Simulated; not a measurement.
**NbN2: before and after**

Level of theory: DFT PBE, scalar-relativistic, plane waves, PAW. Settings: cutoff 420 eV, Γ-centred meshes no coarser than 0.19 Å⁻¹ for metals and 0.3 Å⁻¹ for insulators (2π included), Gaussian smearing.

The start was the cadmium chloride type (R-3m, No. 166), relaxed within its symmetry. A cell of 6 atoms (2 times the primitive one) was then disturbed at random, relaxed without symmetry and relaxed once more on a fine mesh. For metals, differences of a few meV/atom aren't resolved. No dispersion correction is applied, so the spacing between layers, chains or molecules is poorly fixed, and with it the volume and density.

Before:

```
Nb N
1.0
     1.58153    0.91310    4.68685
    -1.58153    0.91310    4.68685
     0.00000   -1.82620    4.68685
Nb N
1 2
Cartesian
  0.0000 0.0000 0.0000
  0.0000 0.0000 10.3797
  0.0000 0.0000 3.6809
```

After:

```cif
data_structure
_symmetry_space_group_name_H-M 'C2/c'
_symmetry_Int_Tables_number 15
_cell_length_a 8.0727
_cell_length_b 3.0381
_cell_length_c 5.2906
_cell_angle_alpha 90.000
_cell_angle_beta 102.430
_cell_angle_gamma 90.000
_cell_volume 126.72
loop_
_atom_site_label
_atom_site_type_symbol
_atom_site_symmetry_multiplicity
_atom_site_Wyckoff_symbol
_atom_site_fract_x
_atom_site_fract_y
_atom_site_fract_z
_atom_site_occupancy
Nb1 Nb 4 e 0.00000 0.77314 0.25000 1
N1 N 8 f 0.83523 0.22111 0.03192 1
```

Problem. Is this a distortion of the same structure or a reconstruction, and what lowers the energy?

Solution. A distortion: the Nb–N network is kept, and R-3m (No. 166) becomes C2/c (No. 15). N–N bonds form, at 1.36 Å.

Problem. What does it gain?

Solution. 341 meV/atom, with the volume going from 13.54 to 10.56 Å³/atom. Against the elements the energy goes from -0.01 to -0.35 eV/atom.

Cost: 4 runs of about 24 core-minutes in all, on Arm Neoverse V1 (shared hosts).